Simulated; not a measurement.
# Calculated with an electronic-structure code: La2InGe2, settings compared

Input:

```yaml
crystal:
  lattice:
    - [7.70639, 0.0, 0.0]
    - [0.0, 7.70639, 0.0]
    - [0.0, 0.0, 4.464061]
  atoms:
    - { symbol: In, position: [0.0, 0.0, 0.0] }
    - { symbol: In, position: [0.5, 0.5, 0.0] }
    - { symbol: La, position: [0.17965, 0.67965, 0.5] }
    - { symbol: La, position: [0.32035, 0.17965, 0.5] }
    - { symbol: La, position: [0.82035, 0.32035, 0.5] }
    - { symbol: La, position: [0.67965, 0.82035, 0.5] }
    - { symbol: Ge, position: [0.38192, 0.88192, 0.0] }
    - { symbol: Ge, position: [0.11808, 0.38192, 0.0] }
    - { symbol: Ge, position: [0.61808, 0.11808, 0.0] }
    - { symbol: Ge, position: [0.88192, 0.61808, 0.0] }
  symmetry: { tolerance: 0.0003 }
kpoints:
  mp_grid: { grid: [3, 3, 4], shift: [0, 0, 0] }
magnetization:
  spin_polarized: false
scf:
  occupations: { method: gaussian, width: 0.0919 }
hamiltonian:
  pseudopotentials: { kind: paw }
  xc: pbe
basis:
  ecutwfc: 420
output:
  forces: true
  stress: true
  eigenvalues: true
  write_density: true
  write_potential: true
  elf: true
  volumetric_format: npy
```

The command:

```bash
dft run input.yaml --threads 1 --pin off --max-ram 2560MiB --backend cpu --events-out ev --progress --plain --runs-dir out
```

Origin of the cell: a known structure type with other elements, at an estimated volume, so it need not be a known compound.

Output of this run (shortened):

```
Pseudopotentials: kind: paw
Pseudopotential: In, paw, valence charge 13, recommended cutoff 420 eV (normal), In.paw
Pseudopotential: La, paw, valence charge 11, recommended cutoff 420 eV (normal), La.paw
Pseudopotential: Ge, paw, valence charge 14, recommended cutoff 420 eV (normal), Ge.paw
Functional definition: PBE
  exchange = pbe_x(kappa = kappa, mu = beta*pi^2/3)
  correlation = pbe_c(beta = beta)
Crystal: 10 atoms, lattice volume = 265.114 Å³
Basis set: ecut = 420 eV, 5211 PW (Γ), exchange–correlation on 108×108×60 points (8 copies of the dense FFT grid, shifted against one another)
Bands: 76, of which v1, the nominal top of the filled ones, is band 63 counted from 1 (62 counted from 0)
Symmetry: 16 space group operations
Space group: P4/mbm (ITA 127), of the structure as read, at distance tolerance 1.9e-3 Å
[… 7 lines left out …]
Initial density: superposition of atomic densities (neutral atoms: chi_scale 0, normalization atom), corrected by the library's trained network
Functional: x = pbe(κ = 0.804, μ = 0.219515), c = pbe(β = 0.066725)
SCF iter   1: F=—  HF=-53383.756497 eV  Δρ=2.06e-3  dr2=8.11e-3
SCF iter   2: F=—  HF=-53383.749779 eV  Δρ=1.21e-3  dr2=2.23e-3  defer=6
SCF iter   3: F=—  HF=-53383.750957 eV  Δρ=4.34e-4  dr2=3.28e-4  defer=6
SCF iter   4: F=—  HF=-53383.750775 eV  Δρ=1.28e-4  dr2=3.76e-5  defer=6
SCF iter   5: F=—  HF=-53383.750882 eV  Δρ=3.26e-5  dr2=3.11e-6  defer=6
SCF iter   6: F=—  HF=-53383.750882 eV  Δρ=1.11e-5  dr2=1.90e-7  defer=6
SCF iter   7: F=-53383.750882 eV  HF=-53383.750882 eV  Δρ=2.17e-6  dr2=8.40e-9
SCF 1 converged in 7 iterations: F = -53383.750882 eV  dr2 = 8.40e-9
SCF converged after 7 iterations
Free energy (F): -53383.750882 eV
Harris-Foulkes:  -53383.750882 eV  (|F-HF|=1.69e-9)
Internal energy: -53383.743645 eV  (E = F + TS)
E sigma→0 (E₀):  -53383.747263 eV
Entropy (-TS):   -0.007237 eV (-0.724 meV/atom)
Fermi energy:    11.278906 eV
--- Per-component energies (eV) ---
  E_band       = -607.277459
  E_kinetic    = 1698.681492
  E_local      = -13330.307971  (includes V_loc(G=0)·N_el)
  E_nonlocal   = 2783.015182
  E_hartree    = 5697.050516
  E_xc         = -1293.208058
  E_vxc        = -1051.061802  (∫ρ·V_xc dr)
  E_paw        = -38048.125478  (= ΣΔE_a)
  E_vpaw       = -2101.700795  (= ΣTr[D̂ρ^β])
  E_aug_tail   = 0.001164  (compensation charges beyond the density's cutoff)
  E_ewald      = -10890.850490
  E_smearing   = -0.007237  (= −TS)
  Σ components = -53383.750882   (vs F -53383.750882, Δ=0.00e0)
--- Forces (eV/Å), atoms counted from 1 ---
  atom   1  In    -0.000000     0.000000     0.000000
  atom   2  In     0.000000    -0.000000     0.000000
  atom   3  La     0.002709     0.002709     0.000000
[… 2 lines left out …]
  atom   6  La     0.002709    -0.002709     0.000000
  atom   7  Ge     0.069742     0.069742     0.000000
  atom   8  Ge    -0.069742     0.069742     0.000000
  atom   9  Ge    -0.069742    -0.069742     0.000000
  atom  10  Ge     0.069742    -0.069742     0.000000
  max |Σ_I F_I| component: 2.78e-17 eV/Å
--- Stress (GPa, compression-positive) ---
       -0.114780       0.000000       0.000000
        0.000000      -0.114780       0.000000
        0.000000       0.000000       0.312786
  P = ⅓ Tr σ = 0.0277 GPa (0.277 kbar)
```

The same input was run again with these changes:

1. `scf.eigensolver.kind` default → davidson; `kpoints.mp_grid.grid` [3, 3, 4] → [2, 2, 3]
2. `crystal.symmetry` { tolerance: 0.0003 } → { detect: false }; `basis.ecutrho_ratio` default → 6
3. `scf.algorithm` default → direct_min; `hamiltonian.xc` pbe → lda
4. `hamiltonian.pseudopotentials` { kind: paw } → { kind: nc, accuracy: standard }; `scf.occupations.method` gaussian → fermi_dirac; `scf.occupations.width` 0.0919 → 0.01; `hamiltonian.dispersion` default → d4

```
 run        end  SCF iterations  P (GPa)  max force component (eV/Å)  moment (μB)  ΔE(σ→0) (meV/atom)
base  converged               7     0.03                       0.070            –                   0
   1  converged               8    -0.49                       0.188            –                5.96
   2  converged               8     0.03                       0.070            –                0.00
   3  converged               6    -4.67                       0.126            –                   –
   4  converged               9    -7.02                       0.202            –                   –
```

Energies are compared only where functional, datasets, charge and starting cell are the same.

Not properties of the system: run 1 (too coarse or loose: `kpoints.mp_grid.grid` = [2, 2, 3]).

Caveats of the base run: no spin-orbit coupling, though heavy elements are present; the k mesh is coarse if the cell is a metal.

Run 4: the cutoff lies below the datasets' advice.

The base run ran for 13 s on 1 thread of Intel(R) Xeon(R) Platinum 8375C CPU @ 2.90GHz (Ice Lake), on a shared host, peak memory 0.64 GiB, from the program's own first density.
